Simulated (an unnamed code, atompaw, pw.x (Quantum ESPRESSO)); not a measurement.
Equation-of-state test of one PAW (atompaw) potential (K (Z = 19))

| Item | Value |
| --- | --- |
| Element | potassium (K) |
| Generator | atompaw 4.2.0.5 |
| Type | PAW |
| Functional | PBE |
| Relativity | scalar-relativistic |
| Frozen core | [Ne] |
| Valence charge | 9 |
| Reference configuration | 3s2 3p6 3d0 4s0 4p1 |
| Partial waves | 3s (bound); 4s (bound, empty); 3p (bound); 4p (bound); 3d (bound, empty); 3d channel at 0.95 Ry |
| Local potential | vpsmatchnc scheme with l = 3 at 0 Ry, radius 2.75 bohr |
| Core correction | smooth core density matched at 2.25 bohr |
| Augmentation charge | besselshape compensation charge, radius 2.80 bohr; PAW radius 3.00 bohr; waves and projectors: bloechl |

Atomic tests: cutoffs needed: 30 Ry and 35 Ry (the cutoffs (Ry, on a coarse ladder) from which the occupation-weighted sum of valence levels, in a spherical-Bessel basis at the reference potential, stays within 10 and 1 mRy of its value at 400 Ry); ghost test: no extra level below or beside the all-electron valence levels (s, p, d, f tested) (spherical-Bessel basis up to 400 Ry, 20 bohr box); lowest eigenvalue of the overlap operator: 0.49 (s channel).

Crystal test: fcc K in pw.x 7.5, no spin, 9³ k-points, Fermi–Dirac smearing 0.01 Ry, cutoffs 45/450 Ry. The reference is all-electron LAPW (unnamed code) with the same functional, mesh and smearing; V0 and B0 come from Birch–Murnaghan fits to the pressures at five volumes. Errors are pseudo minus all-electron; Δ is the rms difference of the E(V) curves that follow from these fits, minima aligned, over ±6 % about the mean V0. Mesh and smearing are coarse, so the numbers serve the comparison and aren't converged zero-temperature values; the lattice is a test structure that the element need not adopt.

```csv
V (Å³/atom),P all-electron (GPa),P pseudo (GPa)
70.778,0.19,0.16
72.640,0.09,0.06
74.503,-0.01,-0.03
76.366,-0.09,-0.11
78.228,-0.16,-0.18
```

All-electron: a0 = 6.675 Å (V0 = 74.37 Å³/atom), B0 = 3.5 GPa.

Pseudopotential: mean pressure error (GPa): -0.02; a0 (Å): 6.660; a0 error (%): -0.23; B0 error (%): +1.0; Δ (meV/atom): 0.4.

Question: At the middle volume, how do free energy and pressure move when the wave cutoff is lowered (ecutrho held at 450 Ry)?

Answer:

```json
{"cutoff (Ry)": "20", "shift of F (meV/atom)": "+805.4", "shift of P (GPa)": "-6.98"}
{"cutoff (Ry)": "27", "shift of F (meV/atom)": "+107.0", "shift of P (GPa)": "-1.13"}
{"cutoff (Ry)": "36", "shift of F (meV/atom)": "+8.9", "shift of P (GPa)": "-0.12"}
```

Input at the middle volume:

```
&control
  calculation='scf', prefix='x', pseudo_dir='./', outdir='./tmp', tstress=.true., disk_io='low'
/
&system
  ibrav=0, nat=1, ntyp=1, ecutwfc=45, ecutrho=450, nbnd=12,
  occupations='smearing', smearing='fd', degauss=0.01
/
&electrons
  conv_thr=1e-09, mixing_beta=0.4, electron_maxstep=70
/
ATOMIC_SPECIES
K 1.0 K.UPF
CELL_PARAMETERS angstrom
  0.00000000 3.33975484 3.33975484
  3.33975484 0.00000000 3.33975484
  3.33975484 3.33975484 0.00000000
ATOMIC_POSITIONS crystal
K 0.0000 0.0000 0.0000
K_POINTS automatic
9 9 9 0 0 0
```

```bash
pw.x < K.scf.in > K.scf.out
```

Lines of the output:

```
Message from routine setup:
     using ibrav=0 with symmetry is DISCOURAGED, use correct ibrav instead
     lattice parameter (alat)  =       8.9254  a.u.
     unit-cell volume          =     502.7712 (a.u.)^3
     number of electrons       =         9.00
     number of Kohn-Sham states=           12
     kinetic-energy cutoff     =      45.0000  Ry
     charge density cutoff     =     450.0000  Ry
     scf convergence threshold =      1.0E-09
     Exchange-correlation= SLA PW PBX PBC
     number of k points=    35  Fermi-Dirac smearing, width (Ry)=  0.0100
     iteration #  1     ecut=    45.00 Ry     beta= 0.40
     total energy              =    -113.01200297 Ry
     estimated scf accuracy    <       0.02038601 Ry
     iteration #  2     ecut=    45.00 Ry     beta= 0.40
     total energy              =    -113.01310221 Ry
     estimated scf accuracy    <       0.00183931 Ry
     iteration #  3     ecut=    45.00 Ry     beta= 0.40
     total energy              =    -113.01355083 Ry
     estimated scf accuracy    <       0.00028449 Ry
     iteration #  4     ecut=    45.00 Ry     beta= 0.40
     total energy              =    -113.01356309 Ry
     estimated scf accuracy    <       0.00004657 Ry
     iteration #  5     ecut=    45.00 Ry     beta= 0.40
     total energy              =    -113.01356704 Ry
     estimated scf accuracy    <       0.00000048 Ry
     iteration #  6     ecut=    45.00 Ry     beta= 0.40
     total energy              =    -113.01356736 Ry
     estimated scf accuracy    <       0.00000050 Ry
     iteration #  7     ecut=    45.00 Ry     beta= 0.40
     total energy              =    -113.01356742 Ry
     estimated scf accuracy    <          9.8E-09 Ry
     iteration #  8     ecut=    45.00 Ry     beta= 0.40
     the Fermi energy is     1.4787 ev
!    total energy              =    -113.01356743 Ry
     estimated scf accuracy    <          1.3E-10 Ry
     smearing contrib. (-TS)   =      -0.00349210 Ry
     convergence has been achieved in   8 iterations
          total   stress  (Ry/bohr**3)                   (kbar)     P=       -0.29
```

The 8 pw.x runs together took about 3.8 min on one core of a shared server CPU.
